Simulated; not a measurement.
# linear Fe chain, moments started antiparallel: period, moment and channels by functional

Wanted: the relaxed geometry and the open channels of the linear Fe chain, moments started antiparallel, by several methods.

Main program and level: unnamed code; DFT PBE, plane waves, PAW; relaxation of a chain's period, in the first sound run; inputs show where later runs differ.

In doubt: warnings of the run leave room for a lower electronic state, so energies may not be the lowest and differences between runs may mislead.

## Step 1: The starting structure

The cell holds 2 atoms: 2 Fe. Its edges and angles: a = 7.500 Å, b = 7.500 Å, c = 5.016 Å, α = 90.0°, β = 90.0°, γ = 90.0°. Vacuum lies along a and b. The structure's axis is c.

## Step 2: Relaxation of atoms and period, level PBE, cutoff 420 eV

Band widths follow the bond lengths, so the chain is relaxed first. The atoms and the third cell vector are free; the box across stays fixed as vacuum. Moments are seeded so that a magnetic state can form if it lies lower. A Fermi-Dirac smearing is set since the result may be a metal. The pressure printed is a third of the stress's trace over the whole box, vacuum included; only the stress along the axis is relaxed.

input.yaml reads:

```yaml
crystal:
  lattice:
    - [7.5, 0.0, 0.0]
    - [0.0, 7.5, 0.0]
    - [0.0, 0.0, 5.016]
  atoms:
    - { symbol: Fe, position: [0.5, 0.5, 0.0], spin: 3.0 }
    - { symbol: Fe, position: [0.5, 0.5, 0.5], spin: -3.0 }
magnetization:
  spin_polarized: true
kpoints:
  mp_grid: { grid: [1, 1, 16] }
scf:
  occupations: { method: fermi_dirac, width: 0.05 }
hamiltonian:
  xc: pbe
relax:
  cell: { fix: [a, b, alpha, beta, gamma] }
  max_steps: 60
```

Run with:

```console
$ dft run input.yaml --threads 4 --pin off --max-ram 8192MiB --backend cpu --events-out ev --progress --plain --runs-dir out
```

Numbers of over 12 decimals in the logs are rounded to 6 here.

Output:

```text
Engine: dft, x86_64-unknown-linux-gnu
Pseudopotentials: kind: paw
Pseudopotential: Fe, paw, valence charge 16, recommended cutoff 420 eV (normal), Fe.paw
Functional definition: PBE
  parameter kappa = 0.804
  parameter beta = 0.066725
  exchange = pbe_x(kappa = kappa, mu = beta*pi^2/3)
  correlation = pbe_c(beta = beta)
Crystal: 2 atoms, lattice volume = 282.150 Å³
Basis set: ecut = 420 eV, 5545 PW (Γ), exchange–correlation on 108×108×72 points (8 copies of the dense FFT grid, shifted against one another)
Bands: 23, of which v1, the nominal top of the filled ones, is band 16 counted from 1 (15 counted from 0)
Symmetry: 16 space group operations
Space group: P4/mmm (ITA 123), of the structure as read, at distance tolerance 6.6e-5 Å
Magnetic group: BNS 123.348 (UNI 1008), of the structure as read, at distance tolerance 6.6e-5 Å
k-points: 9 of 16
Non-local potential: Fe, projectors of the file, l = 0: 3, l = 1: 2, l = 2: 3, l = 3: 1
PAW form: soft (Blöchl's): semilocal exchange-correlation on the pseudo side does not see the compensation charge
PAW one-centre angular grid: Fe, 590 points (default); XC on 64 Gauss nodes
Initial density: superposition of atomic densities (neutral atoms: chi_scale 0, normalization atom)
Starting moments: Σ|m| = 6 μB on 2 of 2 sites
Starting magnetic order: antiferromagnet; a translation exchanges its spin sublattices: spin-degenerate at every k-point
Initial wavefunctions: pseudopotential atomic-orbital guess
Functional: x = pbe(κ = 0.804, μ = 0.219515), c = pbe(β = 0.066725)
SCF iter   1: F=—  HF=-8952.466584 eV  |F-HF|=—  |Δ(HF+E_count)|=         —  Δρ=2.08e-2 (↑2.08e-2 ↓2.08e-2)  dr2=2.71e0  dr2_m=5.62e-1  M=0.000 μB ∫|m|=6.736 μB  β_m=0.30  ethr=3.10e-3  ⟨swp⟩=6.9  Hψ=1002  notcnv=0
Mixer restart at iter 1: flushing history
preconditioner: auto → LDOS  [metal: Δε(μ)=0.103 eV  Ē_g=3.642 eV  σ=0.050 eV  W_gap=0.47  n_scr=38 (ndim 8)  ℏωp=8.8 eV  f_vac=0.670  D(μ)=18.55/eV (n_scr^D=188)]
spin=Collinear: LDOS preconditioning applied to the charge; magnetization (m = ρ↑ − ρ↓) channel mixes plain (no charge-response kernel on spin).
SCF iter   2: F=—  HF=-8952.938558 eV  |F-HF|=—  |Δ(HF+E_count)|=   4.72e-1  Δρ=1.38e-2 (↑1.38e-2 ↓1.38e-2)  dr2=8.92e-1  dr2_m=3.23e-1  M=0.000 μB ∫|m|=6.813 μB  β_m=0.56  ethr=3.10e-3  ⟨swp⟩=2.8  Hψ=413  notcnv=0
SCF iter   3: F=—  HF=-8953.662628 eV  |F-HF|=—  |Δ(HF+E_count)|=   7.24e-1  Δρ=5.11e-3 (↑5.11e-3 ↓5.11e-3)  dr2=4.47e-2  dr2_m=3.88e-2  M=0.000 μB ∫|m|=6.922 μB  β_m=0.66  ethr=2.79e-3  ⟨swp⟩=3.0  Hψ=373  notcnv=0
SCF iter   4: F=—  HF=-8953.789914 eV  |F-HF|=—  |Δ(HF+E_count)|=         —  Δρ=2.24e-3 (↑2.24e-3 ↓2.24e-3)  dr2=1.29e-2  dr2_m=6.21e-3  M=0.000 μB ∫|m|=6.953 μB  β_m=0.66  ethr=1.40e-4  ⟨swp⟩=3.2  Hψ=492  notcnv=0
Mixer restart at iter 4: flushing history
SCF iter   5: F=—  HF=-8953.799626 eV  |F-HF|=—  |Δ(HF+E_count)|=   9.71e-3  Δρ=1.65e-3 (↑1.65e-3 ↓1.65e-3)  dr2=3.40e-3  dr2_m=3.63e-3  M=0.000 μB ∫|m|=6.945 μB  β_m=0.83  ethr=4.02e-5  ⟨swp⟩=2.0  Hψ=337  notcnv=0
SCF iter   6: F=—  HF=-8953.809502 eV  |F-HF|=—  |Δ(HF+E_count)|=   9.88e-3  Δρ=1.44e-3 (↑1.44e-3 ↓1.44e-3)  dr2=4.18e-3  dr2_m=2.64e-3  M=0.000 μB ∫|m|=6.963 μB  β_m=0.31  ethr=1.06e-5  ⟨swp⟩=2.0  Hψ=414  notcnv=0
SCF iter   7: F=—  HF=-8953.813188 eV  |F-HF|=—  |Δ(HF+E_count)|=   3.69e-3  Δρ=1.05e-3 (↑1.05e-3 ↓1.05e-3)  dr2=1.27e-3  dr2_m=1.57e-3  M=0.000 μB ∫|m|=6.961 μB  β_m=0.52  ethr=1.06e-5  ⟨swp⟩=2.6  Hψ=376  notcnv=0
SCF iter   8: F=—  HF=-8953.817197 eV  |F-HF|=—  |Δ(HF+E_count)|=   4.01e-3  Δρ=2.72e-4 (↑2.72e-4 ↓2.72e-4)  dr2=8.01e-5  dr2_m=1.16e-4  M=0.000 μB ∫|m|=6.972 μB  β_m=0.76  ethr=3.98e-6  ⟨swp⟩=2.0  Hψ=475  notcnv=0
SCF iter   9: F=—  HF=-8953.817398 eV  |F-HF|=—  |Δ(HF+E_count)|=   2.01e-4  Δρ=2.72e-4 (↑2.72e-4 ↓2.72e-4)  dr2=9.78e-5  dr2_m=9.79e-5  M=0.000 μB ∫|m|=6.970 μB  β_m=0.76  ethr=2.50e-7  ⟨swp⟩=2.0  Hψ=414  notcnv=0
SCF iter  10: F=—  HF=-8953.817500 eV  |F-HF|=—  |Δ(HF+E_count)|=   1.02e-4  Δρ=1.27e-4 (↑1.27e-4 ↓1.27e-4)  dr2=1.96e-5  dr2_m=2.15e-5  M=0.000 μB ∫|m|=6.970 μB  β_m=0.70  ethr=2.50e-7  ⟨swp⟩=2.0  Hψ=361  notcnv=0
SCF iter  11: F=—  HF=-8953.817579 eV  |F-HF|=—  |Δ(HF+E_count)|=   7.87e-5  Δρ=2.82e-5 (↑2.82e-5 ↓2.82e-5)  dr2=1.12e-6  dr2_m=1.02e-6  M=0.000 μB ∫|m|=6.970 μB  β_m=0.85  ethr=6.13e-8  ⟨swp⟩=2.0  Hψ=339  notcnv=0
SCF iter  12: F=—  HF=-8953.817580 eV  |F-HF|=—  |Δ(HF+E_count)|=   1.63e-6  Δρ=3.10e-6 (↑3.10e-6 ↓3.10e-6)  dr2=1.11e-8  dr2_m=1.30e-8  M=0.000 μB ∫|m|=6.970 μB  β_m=0.92  ethr=3.49e-9  ⟨swp⟩=2.0  Hψ=351  notcnv=0
SCF iter  13: F=-8953.817580 eV  HF=-8953.817580 eV  |F-HF|=6.53e-10  |Δ(HF+E_count)|=   4.72e-8  Δρ=2.90e-6 (↑2.90e-6 ↓2.90e-6)  dr2=1.52e-8  dr2_m=1.12e-8  M=0.000 μB ∫|m|=6.970 μB  ethr=3.46e-11  ⟨swp⟩=1.3  Hψ=643  notcnv=0
SCF 1 converged in 13 iterations: F = -8953.817580 eV  dr2 = 1.52e-8
  greatest PAW one-centre occupation: 1.004 electrons in one spin orbital (limit 2), on the Fe atom at site 1 (counted from 0), in its partial waves of l = 1
relax step   1: F+E_penalty+E_count = -8953.81758028 eV  Δ(F+E_penalty+E_count) = +0.000e0 eV  max|allowed force component| = 0.000e0 eV/Å  Δτ_max = 0.0000 Å  P = -0.594 GPa  Ω = 282.150 Å³  fix = [a, b, alpha, beta, gamma]  reactions: a -0.117, b -0.117 GPa  (13 SCF iters, dr2 threshold 1.00e-7 eV, accepted)
Crystal: 2 atoms, lattice volume = 275.439 Å³
Basis set: ecut = 420 eV, 5369 PW (Γ), exchange–correlation on 108×108×72 points (8 copies of the dense FFT grid, shifted against one another)
Initial density: handed on by an earlier stage of this run
Starting moments: Σ|m| = 6 μB on 2 of 2 sites; this step starts from the density that it was given
Initial wavefunctions: those handed on with the density
iter 1 solved again at ethr=2.68e-5 eV; its pass at ethr=3.10e-3 eV (dr2=8.57e-3 eV) is discarded
SCF iter   1: F=—  HF=-8953.875966 eV  |F-HF|=—  |Δ(HF+E_count)|=         —  Δρ=1.75e-3 (↑1.75e-3 ↓1.75e-3)  dr2=9.77e-3  dr2_m=3.79e-3  M=0.000 μB ∫|m|=6.898 μB  β_m=0.65  ethr=2.68e-5  ⟨swp⟩=2.2  Hψ=1158  notcnv=0
preconditioner: auto → LDOS  [metal: Δε(μ)=0.092 eV  Ē_g=3.835 eV  σ=0.050 eV  W_gap=0.43  n_scr=10 (ndim 8)  ℏωp=8.9 eV  f_vac=0.699  D(μ)=6.84/eV (n_scr^D=46)]
spin=Collinear: LDOS preconditioning applied to the charge; magnetization (m = ρ↑ − ρ↓) channel mixes plain (no charge-response kernel on spin).
SCF iter   2: F=—  HF=-8953.873865 eV  |F-HF|=—  |Δ(HF+E_count)|=   2.10e-3  Δρ=6.05e-4 (↑6.05e-4 ↓6.05e-4)  dr2=8.28e-4  dr2_m=4.63e-4  M=0.000 μB ∫|m|=6.888 μB  β_m=0.49  ethr=2.68e-5  ⟨swp⟩=2.0  Hψ=378  notcnv=0
[...]
relax step   3: F+E_penalty+E_count = -8953.94640293 eV  Δ(F+E_penalty+E_count) = -7.152e-2 eV  max|allowed force component| = 0.000e0 eV/Å  Δτ_max = 0.0000 Å  P = -0.239 GPa  Ω = 261.685 Å³  energy of the carried Pulay correction = +1.319e-3 eV  fix = [a, b, alpha, beta, gamma]  reactions: a -0.115, b -0.115 GPa  (17 SCF iters, dr2 threshold 2.00e-7 eV, accepted)
[...]
relax step   4: F+E_penalty+E_count = -8953.95264725 eV  Δ(F+E_penalty+E_count) = -6.244e-3 eV  max|allowed force component| = 0.000e0 eV/Å  Δτ_max = 0.0000 Å  P = +0.009 GPa  Ω = 251.675 Å³  energy of the carried Pulay correction = +1.999e-3 eV  fix = [a, b, alpha, beta, gamma]  reactions: a -0.118, b -0.118 GPa  (12 SCF iters, dr2 threshold 2.00e-7 eV, accepted)
[...]
relax step   5: F+E_penalty+E_count = -8953.95594280 eV  Δ(F+E_penalty+E_count) = -3.296e-3 eV  max|allowed force component| = 0.000e0 eV/Å  Δτ_max = 0.0000 Å  P = -0.064 GPa  Ω = 255.196 Å³  energy of the carried Pulay correction = +1.757e-3 eV  fix = [a, b, alpha, beta, gamma]  reactions: a -0.117, b -0.117 GPa  (10 SCF iters, dr2 threshold 1.75e-7 eV, accepted)
Basis set: ecut = 420 eV, 5023 PW (Γ), exchange–correlation on 108×108×64 points (8 copies of the dense FFT grid, shifted against one another)
Initial wavefunctions: pseudopotential atomic-orbital guess (no wavefunctions were taken with the density)
iter 1 solved again at ethr=3.16e-7 eV; its pass at ethr=3.10e-3 eV (dr2=1.01e-4 eV) is discarded
SCF iter   1: F=—  HF=-8953.954313 eV  |F-HF|=—  |Δ(HF+E_count)|=         —  Δρ=8.76e-5 (↑8.76e-5 ↓8.76e-5)  dr2=4.07e-5  dr2_m=2.21e-6  M=0.000 μB ∫|m|=6.242 μB  β_m=0.65  ethr=3.16e-7  ⟨swp⟩=3.0  Hψ=1499  notcnv=0
preconditioner: auto → LDOS  [metal: Δε(μ)=0.048 eV  Ē_g=3.925 eV  σ=0.050 eV  W_gap=0.23  n_scr=8 (ndim 8)  ℏωp=9.3 eV  f_vac=0.707  D(μ)=12.13/eV (n_scr^D=104)]
spin=Collinear: LDOS preconditioning applied to the charge; magnetization (m = ρ↑ − ρ↓) channel mixes plain (no charge-response kernel on spin).
SCF iter   2: F=—  HF=-8953.954224 eV  |F-HF|=—  |Δ(HF+E_count)|=   8.90e-5  Δρ=6.57e-5 (↑6.57e-5 ↓6.57e-5)  dr2=2.69e-5  dr2_m=1.91e-6  M=0.000 μB ∫|m|=6.240 μB  β_m=0.54  ethr=1.27e-7  ⟨swp⟩=2.0  Hψ=332  notcnv=0
SCF iter   3: F=—  HF=-8953.954217 eV  |F-HF|=—  |Δ(HF+E_count)|=   6.77e-6  Δρ=2.96e-5 (↑2.96e-5 ↓2.96e-5)  dr2=3.40e-6  dr2_m=1.03e-6  M=0.000 μB ∫|m|=6.240 μB  β_m=0.71  ethr=8.40e-8  ⟨swp⟩=1.0  Hψ=207  notcnv=0
SCF iter   4: F=—  HF=-8953.954220 eV  |F-HF|=—  |Δ(HF+E_count)|=   2.69e-6  Δρ=2.41e-5 (↑2.41e-5 ↓2.41e-5)  dr2=3.04e-6  dr2_m=4.02e-7  M=0.000 μB ∫|m|=6.240 μB  β_m=0.69  ethr=1.06e-8  ⟨swp⟩=2.0  Hψ=333  notcnv=0
SCF iter   5: F=—  HF=-8953.954220 eV  |F-HF|=—  |Δ(HF+E_count)|=   7.13e-8  Δρ=4.17e-6 (↑4.17e-6 ↓4.17e-6)  dr2=1.26e-8  dr2_m=3.06e-8  M=0.000 μB ∫|m|=6.240 μB  β_m=0.70  ethr=9.49e-9  ⟨swp⟩=2.0  Hψ=334  notcnv=0
SCF iter   6: F=—  HF=-8953.954220 eV  |F-HF|=—  |Δ(HF+E_count)|=  7.15e-10  Δρ=4.67e-6 (↑4.67e-6 ↓4.67e-6)  dr2=2.08e-8  dr2_m=3.64e-8  M=0.000 μB ∫|m|=6.240 μB  β_m=0.70  ethr=3.94e-11  ⟨swp⟩=2.0  Hψ=361  notcnv=0
SCF iter   7: F=—  HF=-8953.954220 eV  |F-HF|=—  |Δ(HF+E_count)|=   1.25e-7  Δρ=1.88e-6 (↑1.88e-6 ↓1.88e-6)  dr2=3.47e-9  dr2_m=4.82e-9  M=0.000 μB ∫|m|=6.240 μB  β_m=0.85  ethr=3.94e-11  ⟨swp⟩=2.0  Hψ=361  notcnv=0
SCF iter   8: F=—  HF=-8953.954220 eV  |F-HF|=—  |Δ(HF+E_count)|=   4.36e-9  Δρ=1.28e-6 (↑1.28e-6 ↓1.28e-6)  dr2=2.82e-9  dr2_m=2.45e-9  M=0.000 μB ∫|m|=6.240 μB  β_m=0.72  ethr=1.08e-11  ⟨swp⟩=3.0  Hψ=422  notcnv=0
SCF iter   9: F=—  HF=-8953.954220 eV  |F-HF|=—  |Δ(HF+E_count)|=   3.34e-8  Δρ=1.48e-7 (↑1.48e-7 ↓1.48e-7)  dr2=4.06e-11  dr2_m=1.96e-11  M=0.000 μB ∫|m|=6.240 μB  β_m=0.85  ethr=8.82e-12  ⟨swp⟩=2.2  Hψ=363  notcnv=0
SCF iter  10: F=—  HF=-8953.954220 eV  |F-HF|=—  |Δ(HF+E_count)|=   3.08e-8  Δρ=4.58e-8 (↑4.58e-8 ↓4.58e-8)  dr2=1.22e-12  dr2_m=3.85e-12  M=0.000 μB ∫|m|=6.240 μB  β_m=0.79  ethr=1.00e-12  ⟨swp⟩=2.2  Hψ=306  notcnv=0
SCF iter  11: F=-8953.954220 eV  HF=-8953.954220 eV  |F-HF|=2.22e-10  |Δ(HF+E_count)|=  9.99e-10  Δρ=1.67e-8 (↑1.67e-8 ↓1.67e-8)  dr2=4.53e-13  dr2_m=2.76e-13  M=0.000 μB ∫|m|=6.240 μB  ethr=1.00e-12  ⟨swp⟩=4.0  Hψ=895  notcnv=0
SCF 6 converged in 11 iterations: F = -8953.954220 eV  dr2 = 4.53e-13
relax step   6: F+E_penalty+E_count = -8953.95421968 eV  Δ(F+E_penalty+E_count) = +1.723e-3 eV  max|allowed force component| = 0.000e0 eV/Å  Δτ_max = 0.0000 Å  P = -0.064 GPa  Ω = 255.196 Å³  fix = [a, b, alpha, beta, gamma]  reactions: a -0.117, b -0.117 GPa  stress off target by 4.23e-2 GPa on what of the cell is left free  SCF on the basis re-selected at this cell (its energy is not comparable with the rows above)  (11 SCF iters)
basis re-selected at this cell: Δ(F+E_penalty+E_count) = +1.723e-3 eV, ΔP = +0.001 GPa vs the last step (what re-selecting the basis moved, of the pressure what is left beyond the Pulay correction that the steps carried, after the strain that the cell walked since its last selection, with what the two solves' SCF thresholds leave and, on support functions, any second-order correction that the steps lacked; it is no measure of the basis error at this ecutwfc). The dense FFT grid was sized anew with the basis: this SCF ran on 54×54×32 points, the steps before it on 54×54×36, so part of this shift can come from that change (see relax.cell in the input reference). [rest of the remark cut]
WARN: an SCF from ferromagnetic starting moments (-3.00, -3.00 Bohr magnetons, atom by atom) was not made, by what the run has read of turns of its moments that order reads lower: the deck asks for what bars it, or types moments that do (magnetization.spin_polarized, in the input reference, names some of the keys), or the run goes by scf.lower_state_search: light, the default, which as a rule tries one only behind a  [...]
SCF converged after 11 iterations
Magnetization: 0.0000 μB (16.0000 up, 16.0000 down)
Absolute magnetization: 6.2401 μB (∫|ρ↑−ρ↓|, with the PAW one-centre terms)
Spin contamination: 2.4711 ħ² per cell (⟨S²⟩ above its minimum at these occupations)
Per-site moments (μB) at R_I (Å): [(2.618386, 0.935720), (-2.618386, 0.935720)]
Free energy (F): -8953.954220 eV
Harris-Foulkes:  -8953.954220 eV  (|F-HF|=2.22e-10)
Internal energy: -8953.864840 eV  (E = F + TS)
E sigma→0 (E₀):  -8953.909530 eV
Entropy (-TS):   -0.089380 eV (-44.690 meV/atom)
Fermi energy:    -1.754076 eV
--- Per-component energies (eV) ---
  E_band       = -1080.608662
  E_kinetic    = 691.198600
  E_local      = -11442.921029  (includes V_loc(G=0)·N_el)
  E_nonlocal   = 456.520132
  E_hartree    = 5062.393315
  E_xc         = -226.184421
  E_vxc        = -290.338861  (∫ρ·V_xc dr)
  E_paw        = -2745.260776  (= ΣΔE_a)
  E_vpaw       = -619.855798  (= ΣTr[D̂ρ^β])
  E_aug_tail   = 0.001664  (compensation charges beyond the density's cutoff)
  E_ewald      = -749.612324
  E_smearing   = -0.089380  (= −TS)
  E_closure    = 0.000000  (closes the sum)
  Σ components = -8953.954220   (vs F -8953.954220, Δ=0.00e0)
--- Forces (eV/Å), atoms counted from 1 ---
  atom   1  Fe     0.00000000    -0.00000000     0.00000000
  atom   2  Fe     0.00000000    -0.00000000     0.00000000
  max |Σ_I F_I| component: 1.01e-28 eV/Å
--- Stress (GPa, compression-positive) ---
       -0.116821       0.000000       0.000000
        0.000000      -0.116821       0.000000
        0.000000       0.000000       0.042322
  P = ⅓ Tr σ = -0.0638 GPa (-0.638 kbar)
--- Relaxed structure (5 steps of the walk, 5 accepted, 1 SCFs on fresh bases) ---
  F+E_penalty+E_count = -8953.95421968 eV   max|allowed force component| = 0.000e0 eV/Å   (the final SCF, on the basis selected at the relaxed cell)
  cell:  # Å, volume = 255.1963 Å³
    - [7.5, 0.0, 0.0]
    - [0.0, 7.5, 0.0]
    - [0.0, 0.0, 4.536823]
  atoms:
    - { symbol: Fe, position: [0.5, 0.5, 0.0] }
    - { symbol: Fe, position: [0.5, 0.5, 0.5] }
```

Run time: 11 s. Hardware: 4 threads of Intel Xeon 6975P-C (Granite Rapids), shared host; peak memory 0.65 GiB.

Relaxation path:

```
step  energy less that of the first step (eV)  largest force component (eV/Å)  pressure (GPa)  volume (Å³)
   1                                   0.0000                          0.0000           -0.59       282.15
   2                                  -0.0573                          0.0000           -0.46       275.44
   3                                  -0.1288                          0.0000           -0.24       261.68
   4                                  -0.1351                          0.0000            0.01       251.68
   5                                  -0.1384                          0.0000           -0.06       255.20
  6*                                  -0.1366                          0.0000           -0.06       255.20
```

Relaxation steps marked * repeat the geometry before them on a plane-wave basis chosen anew for their cell, so energy and pressure can jump there.

The run keeps the 16 symmetry operations that it works with, so distortions that break them were not tested.

```
cell as run  before  after  change
      c (Å)   5.016  4.537  -9.6 %
```

The relaxed structure:

```xyz
2
Lattice="7.5000 0.0000 0.0000 0.0000 7.5000 0.0000 0.0000 0.0000 4.5368" Properties=species:S:1:pos:R:3
Fe    3.7500    3.7500    0.0000
Fe    3.7500    3.7500    2.2684
```

This step gave:

- energy at zero smearing: -8953.9095 eV
- absolute moment: 6.240 μB
- cell length along the wire: 4.537 Å

Site moment by atom:

```
atom  site moment (μB)
 Fe1              2.62
 Fe2             -2.62
```

The cell's length comes to 4.537 Å with an absolute moment of 6.24 μB a cell.

(Continued in part 2 of 4.)

[Logs are printed without paths, hosts, clocks, repeated set-up lines and the standing remarks that a program may print on its own settings, such as how far it seeks lower states.]

[Hosts, paths, dates, database ids (printed as entryN), source tags and the programs' standing remarks are cut or masked in the printed files.]
